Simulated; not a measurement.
Below is a relaxed structure of BeZn2O3. The cell was found from a structure generator's guess, not taken from experiment.

Method: DFT PBE, scalar-relativistic, plane waves, PAW. Cutoff 420 eV, Γ-centred mesh, Gaussian smearing, no spin polarisation.

```yaml
crystal:
  lattice:
    - [1.47812, -2.92727, 0.00000]
    - [1.47812, 2.92727, 0.00000]
    - [0.00000, 0.00000, 15.34344]
  atoms:
    - { symbol: Be, position: [0.25143, 0.74857, 0.99169] }
    - { symbol: Be, position: [0.74857, 0.25143, 0.49169] }
    - { symbol: Zn, position: [0.24344, 0.75656, 0.66057] }
    - { symbol: Zn, position: [0.43316, 0.56684, 0.33829] }
    - { symbol: Zn, position: [0.56684, 0.43316, 0.83829] }
    - { symbol: Zn, position: [0.75656, 0.24344, 0.16057] }
    - { symbol: O, position: [0.25209, 0.74791, 0.88806] }
    - { symbol: O, position: [0.25136, 0.74864, 0.53293] }
    - { symbol: O, position: [0.44234, 0.55766, 0.21093] }
    - { symbol: O, position: [0.55766, 0.44234, 0.71093] }
    - { symbol: O, position: [0.74791, 0.25209, 0.38806] }
    - { symbol: O, position: [0.74864, 0.25136, 0.03293] }
```

The zero of energy is the elements' standard structures at the same level (O₂ as a molecule); no fitted shifts are applied.

(1) Find its symmetry and describe it.

(2) How far does it lie from the elements in energy?

(3) Is it a metal?

## Answers

(1) Cmc2_1 (No. 36). Conventional cell: a = 2.956 Å, b = 5.855 Å, c = 15.343 Å. Be is surrounded by 3 O at 1.59–1.61 Å; around Zn on its first site lie 4 O at 1.96–2.00 Å; Zn on its second site has 4 O at 1.95–1.99 Å; around O on its first site lie 1 Be at 1.59 Å and 3 Zn at 1.99 Å; 2 more sites not described.

(2) −1.739 eV/atom. It lies below the elements, which doesn't yet make it stable against other compounds or structures.

(3) No, the gap on the 10×10×2 mesh is 1.39 eV.

The last run used a 10×10×2 mesh (in the run's order of axes) for its 12-atom cell and Gaussian smearing of 0.02 eV. Kohn–Sham gaps at this level usually fall short of measured ones. This cell was reached by moving the atoms of another relaxed cell at random and relaxing again, last within the group found; it had no such test of its own.

Wall time of the runs with 12 atoms in the input, where recorded: PBE single point, 11 s; PBE cell relaxation, 5.1 min. They ran on one thread of AMD EPYC 7R43 (Zen 3). Launch command: `dft run input.yaml --threads 1 --pin off --max-ram 2560MiB --backend cpu --events-out ev --progress --plain --runs-dir out`. The times give a sense of scale, and aren't a controlled comparison. The hosts were shared with other jobs. The program was a development build.
